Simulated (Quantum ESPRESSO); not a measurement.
A calculation with Quantum ESPRESSO 7.5 of CuO (ASE script, structure from a CIF):

The input run.py:

```python
import numpy as np
from ase.calculators.espresso import Espresso, EspressoProfile
import spglib
from ase import Atoms
from ase.io import read

atoms = read('CuO.cif')
cell, pos, num = spglib.standardize_cell((atoms.cell[:], atoms.get_scaled_positions(), atoms.numbers), to_primitive=True, symprec=1e-4)
atoms = Atoms(numbers=num, cell=cell, scaled_positions=pos, pbc=True)

input_data = {
    'control': {'calculation': 'scf', 'prefix': 'pwscf', 'outdir': './tmp', 'tprnfor': True, 'tstress': True, 'disk_io': 'nowf'},
    'system': {'ecutwfc': 55.0, 'ecutrho': 440.0, 'nbnd': 25, 'occupations': 'smearing', 'smearing': 'fd', 'degauss': 0.00367493},
    'electrons': {'conv_thr': 8e-10, 'electron_maxstep': 120, 'mixing_beta': 0.5},
}
pseudopotentials = {'O': 'O.pbe-n-kjpaw_psl.0.1.UPF', 'Cu': 'Cu.paw.z_11.ld1.psl.v1.0.0-low.upf'}
profile = EspressoProfile(command='pw.x', pseudo_dir='pseudo')
dft = Espresso(profile=profile, input_data=input_data, pseudopotentials=pseudopotentials, kpts=(8, 8, 6), koffset=(0, 0, 0))
atoms.calc = dft

print(f'energy {atoms.get_potential_energy():.8f} eV')
print('forces (eV/A)')
print(np.round(atoms.get_forces(), 6))
print('stress (eV/A^3, Voigt)')
print(np.round(atoms.get_stress(), 8))
print(f'Fermi level {dft.get_fermi_level():.4f} eV')
```

The input CuO.cif:

```cif
data_CuO
_cell_length_a 3.17549550
_cell_length_b 3.17549550
_cell_length_c 4.64953187
_cell_angle_alpha 90.00000000
_cell_angle_beta 90.00000000
_cell_angle_gamma 90.00000000
_space_group_name_H-M_alt 'P4/nmm'
_space_group_name_Hall 'P 4ab 2ab -1ab'
_space_group_IT_number 129
loop_
_space_group_symop_operation_xyz
'x,y,z'
'-y+1/2,x+1/2,z'
'-x,-y,z'
'y+1/2,-x+1/2,z'
'x+1/2,-y+1/2,-z'
'-y,-x,-z'
'-x+1/2,y+1/2,-z'
'y,x,-z'
'-x+1/2,-y+1/2,-z'
'y,-x,-z'
'x+1/2,y+1/2,-z'
'-y,x,-z'
'-x,y,z'
'y+1/2,x+1/2,z'
'x,-y,z'
'-y+1/2,-x+1/2,z'
loop_
_atom_site_label
_atom_site_type_symbol
_atom_site_symmetry_multiplicity
_atom_site_Wyckoff_symbol
_atom_site_fract_x
_atom_site_fract_y
_atom_site_fract_z
_atom_site_occupancy
Cu1 Cu 2 a 0.0000000000 0.0000000000 0.0000000000 1
O1 O 2 c 0.5000000000 0.0000000000 0.2670000000 1
```

Potentials or basis: SSSP 1.3 efficiency PBE.

Run with:

```sh
$ OMP_NUM_THREADS=1 python run.py
```

The cell was built by a generator and needn't be a form met in nature.

Task: Write the same calculation in another form: native input, structure typed inline.

Result: As run:

File pw.in:

```
&CONTROL
  calculation = 'scf'
  prefix = 'pwscf'
  outdir = './tmp'
  pseudo_dir = './pseudo'
  tprnfor = .true.
  tstress = .true.
  disk_io = 'nowf'
/
&SYSTEM
  ibrav = 0
  nat = 4
  ntyp = 2
  ecutwfc = 55
  ecutrho = 440
  nbnd = 25
  occupations = 'smearing'
  smearing = 'fd'
  degauss = 0.00367493
/
&ELECTRONS
  conv_thr = 8d-10
  electron_maxstep = 120
  mixing_beta = 0.5
/
ATOMIC_SPECIES
Cu    63.5460 Cu.paw.z_11.ld1.psl.v1.0.0-low.upf
O     15.9990 O.pbe-n-kjpaw_psl.0.1.UPF
CELL_PARAMETERS angstrom
   3.1754955000    0.0000000000    0.0000000000
   0.0000000000    3.1754955000    0.0000000000
   0.0000000000    0.0000000000    4.6495318700
ATOMIC_POSITIONS crystal
Cu     0.0000000000    0.0000000000    0.0000000000
Cu     0.5000000000    0.5000000000    0.0000000000
O      0.5000000000    0.0000000000    0.2670000000
O      0.0000000000    0.5000000000    0.7330000000
K_POINTS automatic
8 8 6 0 0 0
```

Potentials or basis: SSSP 1.3 efficiency PBE.

Command:

```sh
$ OMP_NUM_THREADS=1 pw.x -in pw.in > pw.out
```

Both were run:

|  | ASE script, structure from a CIF | native input, structure typed inline |
| --- | --- | --- |
| Pressure | 16.8 GPa | 16.8 GPa |
| Largest force | 0.884 eV/Å | 0.884 eV/Å |
| Band gap on the k mesh | none (metal or under the smearing width) | none (metal or under the smearing width) |

Keys that steer only the numerical path or the files written may differ.

Caveat: so large a pressure means that the cell lies far from this level's equilibrium, or that cutoff or potentials fall short; the run has no spin polarisation; semilocal functionals often make such compounds metallic where correlation or magnetic order opens a gap, which also shifts bond lengths.

Timing: of two timed runs behind this (PBE single point; inputs of 4 atoms), the shorter needed 49 s of wall time and the longer 51 s, on one thread of Arm Neoverse V2. The hosts were shared with other jobs.
